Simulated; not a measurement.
Method: DFT PBE, scalar-relativistic, plane waves, PAW. Cutoff 420 eV, Γ-centred meshes of about 0.25 Å⁻¹ or finer for metals and 0.3 Å⁻¹ for insulators (2π included), Gaussian smearing. No spin polarisation.

All energies are static (0 K, no zero-point motion).

Two forms of Hf₂Br were relaxed alike.

A.

```yaml
crystal:
  lattice:
    - [3.35802, 0.00000, 0.00000]
    - [-1.67901, 2.90813, 0.00000]
    - [0.00000, 0.00000, 15.83351]
  atoms:
    - { symbol: Hf, position: [0.00000, 0.00000, 0.23433] }
    - { symbol: Hf, position: [0.33333, 0.66667, 0.08384] }
    - { symbol: Hf, position: [0.00000, 0.00000, 0.76567] }
    - { symbol: Hf, position: [0.66667, 0.33333, 0.91616] }
    - { symbol: Br, position: [0.66667, 0.33333, 0.35786] }
    - { symbol: Br, position: [0.33333, 0.66667, 0.64214] }
```

B.

```yaml
crystal:
  lattice:
    - [3.37091, 0.00000, 0.00000]
    - [-1.68545, 2.91929, 0.00000]
    - [0.00000, 0.00000, 13.62054]
  atoms:
    - { symbol: Hf, position: [0.33333, 0.66667, 0.41783] }
    - { symbol: Hf, position: [0.33333, 0.66667, 0.08217] }
    - { symbol: Hf, position: [0.66667, 0.33333, 0.91783] }
    - { symbol: Hf, position: [0.66667, 0.33333, 0.58217] }
    - { symbol: Br, position: [0.00000, 0.00000, 0.25000] }
    - { symbol: Br, position: [0.00000, 0.00000, 0.75000] }
```

Problem. Which is lower in energy, and by how much?

Solution. A is lower, by 297 meV/atom. A has space group P-3m1 (No. 164), 25.8 Å³/atom and no gap on its mesh; B has space group P6_3/mmc (No. 194), 22.3 Å³/atom and no gap. Counting Br atoms around Hf (those within 1.25 times the shortest such distance or 1.15 times the sum of covalent radii; a plus sign parts nearer from farther groups; the shortest distance is added where it exceeds 1.18 times the sum of covalent radii; a slash parts the counts of unlike sites), A has Hf 3/3+3 from 4.8 Å and B has Hf 3. In A, Hf on its first site is surrounded by 3 Br at 2.75 Å, 3 Hf at 3.07 Å and 6 Hf at 3.36 Å; around Hf on its second site lie 3 Hf at 3.07 Å and 9 Hf at 3.29–3.36 Å; around Br lie 3 Hf at 2.75 Å and 6 Br at 3.36 Å. In B, Hf is surrounded by 3 Hf at 2.97 Å, 3 Br at 3.00 Å and 6 Hf at 3.37 Å; Br is surrounded by 6 Hf at 3.00 Å and 6 Br at 3.37 Å. Both come from trial cells of a structure search.

Weakly bound directions are ill-defined at this level, which has no dispersion term (P-3m1), and this can change margins and order among such cells. These runs have no spin–orbit coupling, which can matter for Hf. Cells relaxed within their symmetry can be saddle points.

Wall-clock times, where recorded: PBE cell relaxation (2 runs, 6 atoms), 4.4 to 6.6 min each on one thread; PBE phonon run, 31 min on 3 threads. They ran on Intel Xeon at 2.5 GHz (Skylake/Cascade Lake). Launch command of the longest: `dft run input.yaml --threads 3 --pin off --max-ram 7680MiB --backend cpu --events-out ev --progress --plain --runs-dir out`. This isn't a like-for-like benchmark. The hosts were shared, and the program was a development build.
